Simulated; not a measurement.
## What a trial cell of TiAl2 relaxes into

These are results of an electronic-structure code, DFT PBE, scalar-relativistic, plane waves, PAW, not measurements. Cutoff 420 eV, Γ-centred k mesh, Gaussian smearing, no spin polarisation in the final step.

The start puts TiAl2 on the cadmium chloride structure type (R-3m, No. 166), with Ti in place of Cd, Al in place of Cl, at a guessed volume.

```xyz
3
Lattice="1.6608 0.9589 5.0161 -1.6608 0.9589 5.0161 0.0000 -1.9177 5.0161" Properties=species:S:1:pos:R:3 pbc="T T T"
Ti    0.0000    0.0000    0.0000
Al    0.0000    0.0000   11.2862
Al    0.0000    0.0000    3.7621
```

Cell and atoms relax at zero pressure; the relaxation can't lower the symmetry of the start. After a coarse first stage the cell is made exact in the group found at 0.06 Å.

Formation energies are uncorrected and refer to the elements' standard structures at the same level.

Q: Which crystal results?

A: It keeps R-3m (No. 166), but not the shape of the type it started on. Conventional cell: a = 2.919 Å, c = 20.204 Å. Ti has 6 Al at 2.80 Å and 6 Ti at 2.92 Å; Al has 3 Ti at 2.80 Å and 9 Al at 2.82–2.92 Å.

```
Ti Al
1.0
     1.45968    0.84275    6.73461
    -1.45968    0.84275    6.73461
     0.00000   -1.68550    6.73461
Ti Al
1 2
Direct
  0.00000 0.00000 0.00000
  0.77752 0.77752 0.77752
  0.22248 0.22248 0.22248
```

Q: What are its volume, energy, density and gap?

A: The volume per atom is 16.57 Å³. The density is 3.40 g/cm³, the energy over the elements is -0.20 eV/atom and the gap on the 18×18×18 mesh is 0 eV (a metal).

The final run used a 18×18×18 mesh on its 3-atom cell and 0.10 eV smearing. For metals, differences of a few meV/atom aren't resolved. A structure relaxed within its symmetry needn't be a true minimum.

Cost: 3 runs of about 0.91 core-minutes in all, on Intel Xeon 6975P-C (Granite Rapids) (shared hosts).